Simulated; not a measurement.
Theory: DFT PBE, scalar-relativistic, plane waves, PAW. All cells share a 420 eV cutoff and Γ-centred k meshes spaced at most about 0.3 Å⁻¹ (about 0.25 or finer for metals, 2π included). No spin polarisation.

Temperature and zero-point effects are left out.

Two relaxed structures of NbAgTe2Br3:

A.

```
Nb Ag Te Br
1.0
     5.57057    0.00000    0.00000
     0.00000    6.56576    4.30339
     0.00000   -6.56576    4.30339
Nb Ag Te Br
1 1 2 3
Direct
  0.50000 0.27894 0.27894
  0.00000 0.01445 0.01445
  0.00000 0.32134 0.32134
  0.50000 0.58315 0.58315
  0.00000 0.72076 0.72076
  0.50000 0.31464 0.97889
  0.50000 0.97889 0.31464
```

B.

```
Nb Ag Te Br
1.0
     3.58717    0.00000    0.00000
     0.00000   10.45350    0.00000
     0.00000    0.00000    7.10507
Nb Ag Te Br
1 1 2 3
Direct
  0.50000 0.50000 0.82923
  0.00000 0.50000 0.49704
  0.00000 0.00000 0.99770
  0.00000 0.50000 0.11242
  0.50000 0.71424 0.68481
  0.50000 0.28576 0.68481
  0.00000 0.00000 0.34902
```

Question: Which is lower in energy, and by how much?

Answer: A is lower, by 137 meV/atom. A has space group Amm2 (No. 38), 45.0 Å³/atom and no gap on its mesh; B has space group Pmm2 (No. 25), 38.1 Å³/atom and no gap. Counting Br or Te atoms around Ag and Nb (for each partner element, those within 1.25 times its shortest distance or 1.15 times the sum of covalent radii, where it is the nearest in units of that sum or under 1.3; a plus sign parts groups by distance over the sum of covalent radii), A has Nb 5, Ag 2 and B has Nb 4, Ag 1+4. In A, Nb has 2 Br at 2.48 Å, 1 Te at 2.62 Å and 2 Te at 2.81 Å; Ag has 1 Br at 2.53 Å and 1 Te at 2.64 Å; Te on its first site has 1 Ag at 2.64 Å and 2 Nb at 2.81 Å; around Br on a site of symmetry mm2 lie 1 Ag at 2.53 Å and 2 Te at 3.03 Å; 2 more sites not described. In B, Nb is surrounded by 2 Br at 2.46 Å, 2 Te at 2.70 Å and 2 Ag at 2.96 Å; Ag has 1 Te at 2.73 Å, 2 Nb at 2.96 Å, 4 Br at 3.16 Å and 2 Ag at 3.59 Å; around Te on its first site lies 1 Br at 2.50 Å; Br on a site of symmetry m is surrounded by 1 Nb at 2.46 Å and 2 Ag at 3.16 Å; 2 more sites not described. Both come from invented guesses. The lowest form computed isn't among them: it has space group Amm2 (No. 38), 35.3 Å³/atom and lies 100 meV/atom below the best shown.

No dispersion correction is applied, so the spacing and binding between layers, chains or molecules are poorly described (Amm2, Pmm2), and this can change margins and order among such cells. Spin–orbit coupling, which can matter for Te, is left out. In Amm2, Pmm2 an odd number of electrons in the primitive cell allows no gap without spin; a larger cell or a magnetic state could open one. A magnetic state wasn't ruled out in cells without spin, among them Amm2, Pmm2. Cells relaxed within their symmetry can be saddle points. Some structure types and database cells were kept out of the candidates from the start, so a known form may be missing.
